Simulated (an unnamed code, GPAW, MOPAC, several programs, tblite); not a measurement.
CsH (honeycomb monolayer) from semi-empirical methods to plane-wave DFT

A free-standing honeycomb monolayer of CsH, relaxed with r2SCAN in the unnamed code, was computed with several methods. In-plane lattice: a = 5.088 Å, b = 5.088 Å, γ = 120.0°; thickness between the outer nuclei 0.00 Å. Cs is surrounded by 3 H at 2.94 Å; H is surrounded by 3 Cs at 2.94 Å. The structure was generated, not taken from experiment, and needn't be the ground state; spin polarisation is off.

```
Cs H
1.0
     5.08790    0.00000    0.00000
    -2.54395    4.40625    0.00000
     0.00000    0.00000   24.60000
Cs H
1 1
Cartesian
  0.0000 2.9375 8.2000
  2.5440 1.4688 8.2000
```
Two periodic directions, a and b.

Gaps and times are for a single point on this cell. Times are rough, from shared hosts (Arm Neoverse V1), and each method has its own mesh and cell size. GFN1-xTB (tblite): levels, charges or heat of formation failed a check of plausibility, so no values are given. PM6 (MOPAC), PM7 (MOPAC), GFN1-xTB (tblite), GFN2-xTB (tblite) treat a cluster of cells at its zone centre, which samples few k points: where these miss a band edge, the gap comes out too large for that reason alone. Gaps from k meshes are read at a limited set of points (mesh, symmetry points, PBE's band edges), so each method's own least gap may be somewhat smaller. xTB and the PM methods were fitted mostly to molecules, and can miss a solid's gap by electronvolts. Minimal bases can be far off for gaps. GLLB-SC's gap includes the derivative discontinuity. d marks a direct gap, i an indirect one (no mark: not told apart), a dash a value that wasn't computed or didn't pass its checks.

```
                              method              kind  gap (eV)  atoms computed  processor time
                         PM7 (MOPAC)    semi-empirical      8.51               8               –
                         PM6 (MOPAC)    semi-empirical      5.26               8               –
                   GFN1-xTB (tblite)     tight binding         –               8               –
                   GFN2-xTB (tblite)     tight binding      4.98               8               –
light PBE (260 eV and a coarse mesh)  light plane-wave    2.56 i               2           2.4 s
                                 PBE         semilocal    2.56 i               2           7.8 s
                              r2SCAN         semilocal    3.13 i               2            24 s
              PBE/single zeta (GPAW)       small basis    2.69 i               2               –
                      GLLB-SC (GPAW)   model potential      8.19               2               –
```

Against r2SCAN (3.13 eV) and with closed or daggered gaps left aside, the nearest gap at the points sampled is that of PBE/single zeta (GPAW) (-0.44 eV) and the farthest that of PM7 (MOPAC) (+5.38 eV). r2SCAN is only a yardstick of convenience: semilocal gaps usually lie below measured ones, which GLLB-SC and hybrids aim to mend.

Spin-orbit coupling is left out.
